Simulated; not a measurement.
AlBP2 as one 8-atom ordering (Pmn2_1) on the zincblende lattice at its r2SCAN geometry, run at 2 levels of theory. These are computed values for a spin-unpolarised cell that may be hypothetical; none is a measurement.

The r2SCAN input:
```yaml
crystal:
  lattice:
    - [3.4943455882, 0.0, 0.0]
    - [0.0, 7.1962724768, 0.0]
    - [0.0, 0.0, 5.0075627828]
  atoms:
    - { symbol: B, position: [0.0, 0.6026881515, 0.0076468332] }
    - { symbol: P, position: [0.5, 0.5979749833, 0.7840606787] }
    - { symbol: B, position: [0.5, 0.3973118485, 0.5076468332] }
    - { symbol: P, position: [0.0, 0.4020250167, 0.2840606787] }
    - { symbol: Al, position: [0.0, 0.136636508, 0.0026287338] }
    - { symbol: P, position: [0.5, 0.1578338156, 0.7056637542] }
    - { symbol: Al, position: [0.5, 0.863363492, 0.5026287338] }
    - { symbol: P, position: [0.0, 0.8421661844, 0.2056637542] }
kpoints:
  mp_grid: { grid: [8, 4, 6] }
  band_path:
    path:
      - [0.0, 0.0, 0.0]
      - [0.5, 0.0, 0.0]
      - [0.5, 0.5, 0.0]
      - [0.0, 0.5, 0.0]
      - [0.0, 0.0, 0.5]
      - [0.5, 0.0, 0.5]
      - [0.5, 0.5, 0.5]
      - [0.0, 0.5, 0.5]
    npoints: 1
hamiltonian:
  xc: r2scan
scf:
  occupations: { method: fixed }
  n_extra_bands: 6
output:
  forces: true
  stress: true
  eigenvalues: true
  write_density: true
  write_potential: true
  elf: true
  volumetric_format: npy
```

Main results, then, where recorded, the levels near the gap in eV from the Fermi energy (columns number the bands from 0), one row a point of the path (Γ, X, S, Y, Z, U, R, T):
```
Crystal: 8 atoms, lattice volume = 125.921 Å³
Symmetry: 4 space group operations
Space group: Pmn21 (ITA 31)
```
```
Basis set: ecut = 500 eV, 3201 PW (Γ)
k-points: 60 of 192 (time reversal used)
SCF converged after 7 iterations
Free energy (F): -4433.888442 eV
Fermi energy:    7.366747 eV
--- Forces (eV/Å), atoms counted from 1 ---
  atom   1  B       0.00000    -0.00389      0.00435
  atom   2  P       0.00000      0.00060    -0.00224
  atom   3  B       0.00000      0.00389      0.00435
  atom   4  P       0.00000    -0.00060    -0.00224
  atom   5  Al      0.00000      0.00065      0.00365
  atom   6  P       0.00000    -0.00217    -0.00576
  atom   7  Al      0.00000    -0.00065      0.00365
  atom   8  P       0.00000      0.00217    -0.00576
--- Stress (GPa, compression-positive) ---
       -0.092108       0.000000       0.000000
        0.000000       0.042370       0.000000
        0.000000       0.000000      -0.006109
  P = ⅓ Tr σ = -0.0186 GPa (-0.186 kbar)
```
```tsv
band_13	band_14	band_15	band_16	band_17	band_18
-0.621	-0.550	0.000	0.803	1.311	2.748
-3.466	-1.852	-1.852	1.038	1.038	1.720
-3.545	-2.813	-2.813	2.271	2.271	3.129
-1.706	-0.715	-0.049	1.396	2.317	2.887
-1.694	-0.817	-0.817	1.512	1.512	3.204
-1.839	-1.759	-1.759	2.504	2.504	3.761
-2.827	-2.658	-2.658	2.938	2.938	3.644
-1.744	-0.912	-0.912	2.419	2.419	3.716
```

The r2SCAN gap is direct at Γ: 0.80 eV.

HSE06. Against the first input these blocks differ (the band path and keys that only write files left aside):
```yaml
kpoints:
  mp_grid: { grid: [4, 2, 4] }
hamiltonian:
  xc: hse06
```

```
Basis set: ecut = 420 eV, 2479 PW (Γ)
k-points: 18 of 32 (time reversal used)
Exchange kernel: α = 0.2500, screened, ω = 0.2079 Å⁻¹, Wigner–Seitz truncation, v(0) = 1027.8168 eV·Å³, q-mesh 4×2×4
hybrid outer 1: dexx = +1.292e-2 eV, tail = 7.24e-6 eV
hybrid outer 2: dexx = +3.476e-7 eV, tail = 3.40e-9 eV, Δε = 9.40e-4 eV, ΔF = 2.12e-3 eV/Å
hybrid SCF converged: 2 outer / 10 inner (+5 warm-up)
Free energy (F): -4415.354758 eV
Fermi energy:    7.033503 eV
--- Forces (eV/Å), atoms counted from 1 ---
  atom   1  B       0.00000      0.03653    -0.01267
  atom   2  P       0.00000    -0.01446      0.08590
  atom   3  B       0.00000    -0.03653    -0.01267
  atom   4  P       0.00000      0.01446      0.08590
  atom   5  Al      0.00000    -0.00075      0.00792
  atom   6  P       0.00000      0.07495    -0.08114
  atom   7  Al      0.00000      0.00075      0.00792
  atom   8  P       0.00000    -0.07495    -0.08114
--- Stress (GPa, compression-positive) ---
       -0.214911       0.000000       0.000000
        0.000000      -0.211106       0.000000
        0.000000       0.000000      -1.443989
  P = ⅓ Tr σ = -0.6233 GPa (-6.233 kbar)
```
```tsv
band_13	band_14	band_15	band_16	band_17	band_18
-0.632	-0.547	0.000	1.215	1.845	3.402
-3.599	-1.900	-1.900	1.432	1.432	2.184
-3.671	-2.907	-2.907	2.707	2.707	3.636
-1.723	-0.751	-0.049	1.942	2.799	3.400
-1.724	-0.860	-0.860	2.031	2.031	3.743
-1.885	-1.810	-1.810	2.960	2.960	4.375
-2.918	-2.734	-2.734	3.421	3.421	4.214
-1.776	-0.954	-0.954	3.004	3.004	4.285
```

With HSE06 the gap is 1.22 eV and direct, at Γ. The mean pressure at these positions is -0.6 GPa, compression counted positive. (The program warns that its thresholds are loose for a hybrid's stress.)

Small level splittings and stresses of the hybrids carry the error of their coarser meshes.

Totals of different functionals can't be compared.

Timing: 5 timed runs behind this (inputs of 8 atoms) took 6.6 to 46 s of wall time each (median 23 s), on 4 threads of Intel Xeon Platinum 8488C (Sapphire Rapids). Among them: r2SCAN single point, 9.7 s; r2SCAN relaxation, 23 s; HSE06 single point, 46 s. Launch command: `dft run input.yaml --threads 4 --pin off --max-ram 6451MiB --backend cpu --events-out ev --progress --plain --runs-dir out`. This isn't a like-for-like benchmark. The hosts were shared, so the times are rough. The program was a development build.
